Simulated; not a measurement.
## NaTaO3: relaxed-ion elastic tensor

The calculation used DFT PBE, scalar-relativistic, plane waves, PAW. Settings: 420 eV plane-wave cutoff, Γ-centred 8×8×8 mesh, fixed occupations. No spin polarisation.

The cell is fixed (symmetry leaves no force on the atoms) and stands under 0.0 GPa:
```xyz
5
Lattice="3.9771 0.0000 0.0000 0.0000 3.9771 0.0000 0.0000 0.0000 3.9771" Properties=species:S:1:pos:R:3 pbc="T T T"
Na    0.0000    0.0000    0.0000
Ta    1.9886    1.9886    1.9886
O     1.9886    1.9886    0.0000
O     1.9886    0.0000    1.9886
O     0.0000    1.9886    1.9886
```

The cell is the ideal cubic perovskite prototype; whether it is the stable structure of this composition wasn't checked. Spin–orbit coupling is left out, which can shift energies with elements as heavy as these.

Problem. Give the relaxed-ion elastic constants (GPa, Voigt order xx yy zz yz xz xy, on the axes of the cell above).

Solution.
```
438.6  71.7  71.7   0.0   0.0   0.0
 71.7 438.6  71.7   0.0   0.0   0.0
 71.7  71.7 438.6   0.0   0.0   0.0
  0.0   0.0   0.0  79.2   0.0   0.0
  0.0   0.0   0.0   0.0  79.2   0.0
  0.0   0.0   0.0   0.0   0.0  79.2
```

Problem. Is the crystal stable against homogeneous strain?

Solution. Yes: the least eigenvalue of the tensor is 79.2 GPa.

Problem. And the moduli of a polycrystal (Hill averages)?

Solution. B = 194 GPa, G = 112 GPa, E = 281 GPa, ν = 0.26.

Symmetry holds off the tilts and polar distortions that many cubic perovskites undergo.

Cost: 1 run of about 1.2 core-minutes, on Arm Neoverse N1 (shared hosts).